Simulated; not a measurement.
# Charge transition levels of Be started on a Si site in β-Si3N4 (first site at 0.232, 0.406, 0.417 in fractions of the cell)

Supercell of 42 atoms (a = 7.625 Å, b = 7.625 Å, c = 8.731 Å, α = 90.00°, β = 90.00°, γ = 120.00°), the single k point (¼, ¼, ¼) without its symmetry partners, the program with PAW and plane waves, without spin–orbit coupling. Each charge state was relaxed with PBEsol; other functionals are single points on PBEsol atoms; where several starts ran, each row takes the lowest. The valence top and gap of the host come from its small cell on a dense mesh, with the band extrema sought between the mesh points, lined up by the mean potential. Energies hold the monopole and alignment terms (assumed dielectric constant 8) and put the Fermi level at the host's valence top.

PBEsol (host gap 4.19 eV):

| charge | energy less that of q = +1 (eV) | moment (μB) | nearest atoms to the placed atom or the middle of the vacant sites (Å) |
| --- | --- | --- | --- |
| +1* | 0.000 | 1.0 | N 1.72, N 1.73, N 1.73, N 1.74 |
| 0* | -0.706 | 2.0 | N 1.73, N 1.73, N 1.73, N 1.74 |
| −1* | -0.659 | 1.0 | N 1.71, N 1.73, N 1.74, N 1.76 |
| −2 | 0.097 | 0 (no spin) | N 1.73, N 1.73, N 1.75, N 1.75 |

Q: Where do the PBEsol transition levels lie? A level (q/q′) is [E(q′) − E(q)]/(q − q′).

A: Among the charges computed, from the valence top: (+1/0) at -0.71 eV (with a starred state), below the gap; (0/−1) at 0.05 eV (with a starred state); (−1/−2) at 0.76 eV (with a starred state).

Q: With a host gap of 5.76 eV, estimate where HSE06 puts the levels of the charges −1, −2.

A: Among the charges computed, from the valence top: (−1/−2) at 1.51 eV.

HSE06 (host gap 5.76 eV):

| charge | energy less that of q = −1 (eV) | moment (μB) | nearest atoms to the placed atom or the middle of the vacant sites (Å) |
| --- | --- | --- | --- |
| −1 | 0.000 | 1.0 | N 1.71, N 1.73, N 1.74, N 1.76 |
| −2 | 1.511 | 0 (no spin) | N 1.73, N 1.73, N 1.75, N 1.75 |

Q: By HSE06 the formation energies against the elements at the valence top are 5.11 eV (q = −1), 6.63 eV (q = −2). Which of these states is stable with the Fermi level 1.44 eV above the valence top?

A: E(q) + q·E_F gives 3.67 eV (q = −1), 3.75 eV (q = −2), so q = −1 (charges beyond the list could lie lower).

* the charge sits partly or wholly in a band of the host, so this cell can't place a level with this state, and a match or miss with it says little.

A level within a few tenths of an eV of an edge may be shallow, or near the edge only because that functional's gap is too small. A cell of this size at one k point can't place a shallow carrier.

Semilocal functionals tend to spread a hole or an electron that a hybrid traps, and a hybrid on PBEsol atoms lacks the distortion that traps it.

The alignment term reaches 0.39 eV here, and the levels are uncertain by a good part of that.

By PBEsol the host's top filled band at this k point lies 0.42 eV below the valence top and its lowest empty band 0.52 eV above the conduction edge. A charge in those bands shifts the levels by as much, and the point-charge term doesn't apply to it.

A level outside the gap means that one of its two charge states isn't stable for a Fermi level in the gap, in this cell.

Wall times, where recorded: PBEsol single point (5 runs, 2 to 42 atoms), 0.6 to 6.9 s each on 7 to 8 threads, plus one NVIDIA GB300 GPU for one of the runs; PBEsol relaxation (4 runs, 42 atoms), 4 to 28 s each on 7 to 8 threads, plus one NVIDIA GB200 or GB300 GPU for 3 of the runs; HSE06 single point (6 runs, 2 to 42 atoms), 8.4 to 48 s each on 2 to 8 threads, plus one NVIDIA GB300 GPU for 2 of the runs. They ran on 2 to 8 threads of Arm Neoverse V2 (where recorded), plus one NVIDIA GB200 or GB300 GPU for 6 of the runs. The times give a sense of scale, and aren't a controlled comparison. Some machines were shared, and the program was a development build.
